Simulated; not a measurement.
## A strain series on MgBr2 (3R-MoS2 type): uniaxial along z, other directions held

MgBr2 in the 3R-MoS2 structure, relaxed with r2SCAN+rVV10, then strained (uniaxial along z, other directions held; changes of length per length, axes as in the cell below) with the atoms relaxed again within the symmetry that is left. The symmetry is R3m (No. 160, trigonal); conventional cell a = 3.723 Å, c = 19.899 Å, 26.54 Å³ an atom. Mg has 6 Br at 2.72 Å; Br has 3 Mg at 2.72 Å. These are computed values for a spin-unpolarised cell that may be hypothetical; none is a measurement.

```xyz
3
Lattice="1.8615 1.0747 6.6331 -1.8615 1.0747 6.6331 0.0000 -2.1494 6.6331" Properties=species:S:1:pos:R:3 pbc="T T T"
Mg    0.0000    0.0000   -0.0001
Br    0.0000    0.0000    8.2956
Br    0.0000    0.0000    4.9707
```

Gaps are the least over each mesh (PBE 8×8×8, r2SCAN 8×8×8 when unstrained) and the special points, which keep their unstrained names.

```csv
strain (%),"gap, PBE (eV)","gap, r2SCAN (eV)","edges, r2SCAN"
0.0,3.502,4.256,T → Γ
+4.04,3.516,4.261,T → Γ
+5.8,3.527,4.269,T → Γ
```

Question: Estimate the row for a strain of -3.46 %.

Answer:
```csv
strain (%),"gap, PBE (eV)","gap, r2SCAN (eV)","edges, r2SCAN"
-3.46,3.437,4.192,Γ–S₀ (0.44) → Γ
```

Between zero and the nearest strains the slope of the r2SCAN gap against strain is +0.019 eV per percent for negative and +0.001 for positive strain.

Spin-orbit coupling is left out.

Where an edge lies off the special points, it is a point of the mesh or the k point where a search put PBE's edge or least direct gap, reused for the other functionals, whose own edges may lie a little apart.

Wall-clock times with 3 atoms in the input: PBE single point (4 runs), 3.6 to 6.1 s each; r2SCAN single point (4 runs), 7.7 to 12 s each. They ran on 2 to 4 threads of Arm Neoverse N1 (where recorded). Launch command of the longest: `dft run input.yaml --threads 4 --pin off --max-ram 3686MiB --backend cpu --events-out ev --progress --plain --runs-dir out`. The times give a sense of scale, and aren't a controlled comparison. Some hosts were shared, and the program was a development build.
